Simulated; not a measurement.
input.yaml

```yaml
crystal:
  lattice:
    - [-2.8677201057, 2.8677201057, 2.8677201057]
    - [2.8677201057, -2.8677201057, 2.8677201057]
    - [2.8677201057, 2.8677201057, -2.8677201057]
  atoms:
    - { symbol: Rb, position: [0.0, 0.0, 0.0] }
hamiltonian:
  xc: r2scan
  pseudopotentials:
    kind: paw
    paw:
      Rb: "pseudopotentials/Rb.paw"
basis:
  ecutwfc: 500
  fft_grid_basis: typed
kpoints:
  mp_grid: { grid: [13, 13, 13], shift: [0, 0, 0] }
magnetization:
  spin_polarized: false
scf:
  occupations: { method: fermi_dirac, width: 0.1 }
output:
  stress: true
```

and its output:

```
Engine: dft, x86_64-unknown-linux-gnu
Pseudopotentials: kind: paw
Pseudopotential: Rb, paw, valence charge 9, recommended cutoff 500 eV (meta_gga) 
Functional definition: r2SCAN
  parameter k0 = 0.174
  parameter k1 = 0.065
  parameter a1 = 4.9479
  exchange = r2scan_x(k0 = k0, k1 = k1, a1 = a1)
  correlation = r2scan_c
Crystal: 1 atoms, lattice volume = 94.334 Å³
Basis set: ecut = 500 eV, 2347 PW (Γ), exchange–correlation on 160×160×160 points (64 copies of the dense FFT grid, shifted against one another)
Bands: 9, of which v1, the nominal top of the filled ones, is band 5 counted from 1 (4 counted from 0)
Symmetry: 48 space group operations
Space group: Im-3m (ITA 229), of the structure as read, at distance tolerance 4.6e-5 Å
k-points: 84 of 2197
Non-local potential: Rb, projectors of the file, l = 0: 3, l = 1: 2, l = 2: 2
PAW form: soft (Blöchl's): semilocal exchange-correlation on the pseudo side does not see the compensation charge
PAW frozen core: Rb, regenerated for the run's functional (the file was generated under x = pbe(κ = 0.804, μ = 0.2195149727645171), c = pbe(β = 0.06672455060314922))
PAW one-centre angular grid: Rb, 302 points (default); XC on 160 Gauss nodes
Initial density: superposition of atomic densities (neutral atoms: chi_scale 0, normalization atom), corrected by the library's trained network
Initial wavefunctions: pseudopotential atomic-orbital guess
Functional: x = r2scan, c = r2scan; τ floored in thin density (d = 2e-4 eV/Å³)
SCF iter   1: F=—  HF=-3278.005919 eV  |F-HF|=—  |Δ(HF+E_count)|=         —  Δρ=2.29e-3  dr2=1.73e-3  dr2_τ=5.76e-4  ethr=1.77e-3  ⟨swp⟩=7.3  Hψ=6458  notcnv=0
SCF iter   2: F=—  HF=-3278.009393 eV  |F-HF|=—  |Δ(HF+E_count)|=   3.47e-3  Δρ=1.43e-3  dr2=6.72e-4  dr2_τ=7.52e-5  ethr=1.93e-5  ⟨swp⟩=2.0  Hψ=2184  notcnv=0
SCF iter   3: F=—  HF=-3278.011118 eV  |F-HF|=—  |Δ(HF+E_count)|=   1.73e-3  Δρ=2.19e-4  dr2=4.31e-5  dr2_τ=1.46e-5  ethr=7.46e-6  ⟨swp⟩=2.0  Hψ=1426  notcnv=0
SCF iter   4: F=—  HF=-3278.011097 eV  |F-HF|=—  |Δ(HF+E_count)|=   2.09e-5  Δρ=6.57e-5  dr2=8.25e-6  dr2_τ=9.14e-7  ethr=4.79e-7  ⟨swp⟩=2.5  Hψ=1134  notcnv=0
SCF iter   5: F=—  HF=-3278.011113 eV  |F-HF|=—  |Δ(HF+E_count)|=   1.57e-5  Δρ=5.06e-5  dr2=1.87e-6  dr2_τ=7.05e-7  ethr=9.16e-8  ⟨swp⟩=2.0  Hψ=1066  notcnv=0
SCF iter   6: F=—  HF=-3278.011111 eV  |F-HF|=—  |Δ(HF+E_count)|=   2.24e-6  Δρ=2.49e-5  dr2=4.66e-7  dr2_τ=1.82e-7  ethr=2.07e-8  ⟨swp⟩=2.7  Hψ=1089  notcnv=0
SCF iter   7: F=-3278.011110 eV  HF=-3278.011110 eV  |F-HF|=2.85e-9  |Δ(HF+E_count)|=   4.85e-7  Δρ=2.47e-6  dr2=1.79e-9  dr2_τ=1.03e-9  ethr=1.11e-9  ⟨swp⟩=3.2  Hψ=2968  notcnv=0
SCF 1 converged in 7 iterations: F = -3278.011110 eV  dr2 = 1.79e-9
SCF converged after 7 iterations
Free energy (F): -3278.011110 eV
Harris-Foulkes:  -3278.011110 eV  (|F-HF|=2.85e-9)
Internal energy: -3277.983053 eV  (E = F + TS)
E sigma→0 (E₀):  -3277.997082 eV
Entropy (-TS):   -0.028057 eV (-28.057 meV/atom)
Fermi energy:    1.858880 eV
--- Per-component energies (eV) ---
  E_band       = -126.193722
  E_kinetic    = 191.279903
  E_local      = -715.465818  (includes V_loc(G=0)·N_el)
  E_nonlocal   = 172.481909
  E_hartree    = 201.732069
  E_xc         = -123.006454
  E_vxc        = -148.728484  (∫ρ·V_xc dr)
  E_paw        = -2634.816618  (= ΣΔE_a)
  E_vpaw       = -37.515083  (= ΣTr[D̂ρ^β])
  E_aug_tail   = -0.000000  (compensation charges beyond the density's cutoff)
  E_vtau       = 8.289727  (kinetic-family band-sum trace: ∫τ·v_τ [+ j·A + Jᵃ·Aᵃ] dr)
  E_ewald      = -370.041116
  E_core_change = -0.146927  (= ΣΔE_core)
  E_smearing   = -0.028057  (= −TS)
  E_closure    = 0.000000  (closes the sum)
  Σ components = -3278.011110   (vs F -3278.011110, Δ=0.00e0)
--- Stress (GPa, compression-positive) ---
        0.017820       0.000000      -0.000000
       -0.000000       0.017820      -0.000000
        0.000000      -0.000000       0.017820
  P = ⅓ Tr σ = 0.0178 GPa (0.178 kbar)
```

The r2SCAN equation of state behind this took 12 s of wall time on one thread (processor not recorded). The program was a development build.
